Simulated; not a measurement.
A 10-atom cell of AlGaO3 built on the corundum structure (relaxed group R32), relaxed with r2SCAN: the symmetry is R32 (No. 155, trigonal); a = 4.876 Å, c = 13.211 Å in the conventional setting, 9.07 Å³ an atom. Al is surrounded by 6 O at 1.87–1.98 Å; Ga is surrounded by 6 O at 1.91–2.07 Å; O is surrounded by 2 Ga at 1.91 Å and 2 Al at 1.98 Å; O is surrounded by 2 Al at 1.87 Å and 2 Ga at 2.07 Å. The primitive cell holds 10 atoms in 90.66 Å³. These are computed values for a spin-unpolarised cell that may be hypothetical; none is a measurement.

Computed values: HSE06 (4×4×4) gives a least gap of 6.03 eV and a least direct gap of 6.17 eV. PBEsol's static dielectric constant, on its own cell and averaged over directions, is 12.8.

Problem. What is the density?

Solution. The cell holds 2 Al, 2 Ga, 6 O: M = 2×26.982 + 2×69.723 + 6×15.999 = 289.40 u in V = 90.66 Å³. ρ = 1.66054 × M/V = 1.66054 × 289.40/90.66 = 5.301 g/cm³, for the static r2SCAN lattice.

Problem. At what wavelength does absorption set in by HSE06, excitons left aside?

Solution. λ = 1239.84 eV nm/E: 206 nm for the least gap, where it needs phonons and is weak, and 201 nm for direct transitions. That lies in the ultraviolet, so by this gap the crystal is transparent to visible light.

Problem. As a gate dielectric 5 nm thick, what equivalent oxide thickness and capacitance would it have, with 3.9 for amorphous SiO₂?

Solution. EOT = t × 3.9/κ = 5 × 3.9/12.8 = 1.52 nm; C/A = ε₀κ/t = 8.854 × 12.8/5 = 22.7 fF/µm². This takes the ideal crystal's mean κ, without interface layers; the tensor is anisotropic (11.3, 11.3, 15.8), so an oriented film differs.

The meshes of the hybrids are coarse, so their gaps aren't converged to the digits shown.

For a response run the program warns that the ground state's bands aren't all converged, so ε∞ carries an extra error.

Wall-clock times: PBE band structure (10 atoms), 11 s on 2 threads; PBEsol relaxation (10 atoms), 38 s on 2 threads; PBE relaxation (10 atoms), 49 s on 2 threads; HSE06 single point (10 atoms), 56 s on one NVIDIA H100 GPU, with 2 threads; r2SCAN relaxation (10 atoms), 65 s on 2 threads; PBEsol phonon run, 73 s on one NVIDIA H100 GPU, with 2 threads. They ran on 2 threads of AMD EPYC 7R13 (Zen 3), plus one NVIDIA H100 GPU for 2 of the runs. This isn't a like-for-like benchmark. The hosts were shared with other jobs. The program was a development build.
